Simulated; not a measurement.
Set up this calculation, as the native input.

| Property | Result |
| --- | --- |
| Task | relaxation of cell and atoms |
| Functional | PBEsol |
| Dispersion | D4 |
| Potentials or basis | built-in PAW |
| Cutoff | 420 eV (not typed: the program's choice for these potentials) |
| k mesh | 10 × 10 × 6 |
| Occupations | fermi-dirac, width 0.05 eV |
| Spin | no spin polarisation |

Crystal: WC.

```
CELL_PARAMETERS angstrom
1.64035 -2.11804 0.00000
1.64035 2.11804 0.00000
0.00000 0.00000 4.30942
ATOMIC_POSITIONS crystal
W 0.50000 0.50000 0.50000
C 0.00000 0.00000 0.00000
```

The cell was built by a generator and needn't be a form met in nature.

One way to write it, as run:

input.yaml

```yaml
crystal:
  lattice:
    - [1.64034611, -2.1180379, 0.0]
    - [1.64034611, 2.1180379, 0.0]
    - [0.0, 0.0, 4.3094211]
  atoms:
    - { symbol: W, position: [0.5, 0.5, 0.5] }
    - { symbol: C, position: [0.0, 0.0, 0.0] }
hamiltonian:
  xc: pbesol
  pseudopotentials: { kind: paw }
  dispersion: d4
kpoints:
  mp_grid: { grid: [10, 10, 6] }
scf:
  occupations: { method: fermi_dirac, width: 0.05 }
output:
  forces: true
  stress: true
  eigenvalues: true
relax:
  f_tol: 0.01
  max_steps: 40
  cell: { stress_tol: 0.05 }
```

Potentials or basis: built-in PAW.

Run with:

```console
$ dft run input.yaml --threads 2 --pin off --max-ram 5632MiB --backend cpu --events-out ev --progress --plain --runs-dir out
```

Results of the run:

```json
{
  "Relaxed volume": "11.15 Å³/atom",
  "Relaxed cell": "a = 2.933 Å, b = 2.933 Å, c = 2.992 Å, α = 90.00°, β = 90.00°, γ = 119.94°",
  "Space group after relaxing (to 0.05 Å)": "Cmmm (No. 65)",
  "Energy gained by relaxing": "2159.2 meV/atom",
  "Ionic steps": "18",
  "Pressure after relaxing": "0.0 GPa",
  "Band gap on the k mesh": "none (metal or under the smearing width)"
}
```

Caveat: the volume moved by over 15 %; the plane-wave basis is chosen anew once the cell has moved, so the energies of steps on either side of that aren't comparable; pairwise dispersion overbinds metals, which lowers pressure and volume; the PAW data sets come from PBE, with cores solved anew for the run's functional, which leaves a small shift of forces and pressure.

Wall time 33 s on 2 threads of Arm Neoverse V1, on a shared host, peak memory 0.34 GiB.
